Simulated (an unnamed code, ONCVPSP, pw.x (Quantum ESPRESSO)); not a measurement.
**C: does the ONCV potential hold in the solid?**

ONCVPSP 4.0.1.1 (patched build) input, shortened (lines: element, Z, core and valence counts, functional; n l f; lmax; l rc ep ncon nbas qcut; lloc lpopt rc5 dvloc0; l nproj debl; icmod fcfact rcfact), PBE, scalar-relativistic:

```
  C 6.00    1    2        4      upf
    1    0    2.00
    2    0    2.00
    2    1    2.00
    2
    0    1.25    0.00    4    8    6.50
    1    3.20    0.00    3    6    4.30
    2    3.10    0.18    4    8    3.70
    4    4    0.90    0.00
    0    1    4.00
    1    2    3.00
    2    2    2.10
    0    0.00    0.00
```

Atomic tests: cutoffs needed: 17 Ha and 30 Ha (the cutoffs (Ha) at which the residual kinetic energy of the hardest occupied pseudo-wave falls to 1 and 0.1 mHa per electron); ghost test: no bound ghost flagged; GHOST(+) flagged for p at 61.2 eV, d at 531.6 eV; largest excitation error: +3265 meV (all-electron minus pseudo) for 2s1 2p0, out of 4 test configurations.

Crystal test: diamond C in pw.x 7.5, no spin, 13³ k-points, Fermi–Dirac smearing 0.01 Ry, cutoffs 70/280 Ry. The reference is all-electron LAPW (unnamed code) with the same functional, mesh and smearing; V0 and B0 come from Birch–Murnaghan fits to the pressures at five volumes. Errors are pseudo minus all-electron; Δ is the rms difference of the E(V) curves that follow from these fits, minima aligned, over ±6 % about the mean V0. Mesh and smearing are coarse, so the numbers serve the comparison and aren't converged zero-temperature values; the lattice is a test structure that the element need not adopt.

All-electron: a0 = 3.572 Å (V0 = 5.69 Å³/atom), B0 = 433.5 GPa.

**Question.** How far does the potential miss the all-electron equation of state?

**Answer.** converged, but broken (pressure over 100 GPa off). The pressure does not cross zero within the volumes sampled, so no fit is given. The largest radius (3.20 bohr) exceeds half the bond length (1.46 bohr), so the spheres overlap, which is one possible source of error among others. The pseudo pressure rises with volume over the whole range, a mechanical instability. A pressure error of this size marks a broken potential; the numbers have no physical meaning.

```
V (Å³/atom)  P all-electron (GPa)  P pseudo (GPa)
      5.386                 26.82         -828.19
      5.527                 13.67         -787.72
      5.669                  1.97         -746.60
      5.811                 -8.43         -705.29
      5.952                -17.68         -664.28
```

**Question.** At the middle volume, how do free energy and pressure move when the wave cutoff is lowered (ecutrho kept at four times it)?

**Answer.**

```
cutoff (Ry)  shift of F (meV/atom)  shift of P (GPa)
         32                 +533.8             +2.72
         42                 +134.5             -8.92
         56                   +2.0             -0.17
```

The run at the middle volume (84 k-points, 9 iterations) took about 23 s on one core of a shared host (Neoverse-N1, 64 threads, 124 GiB, load 57).
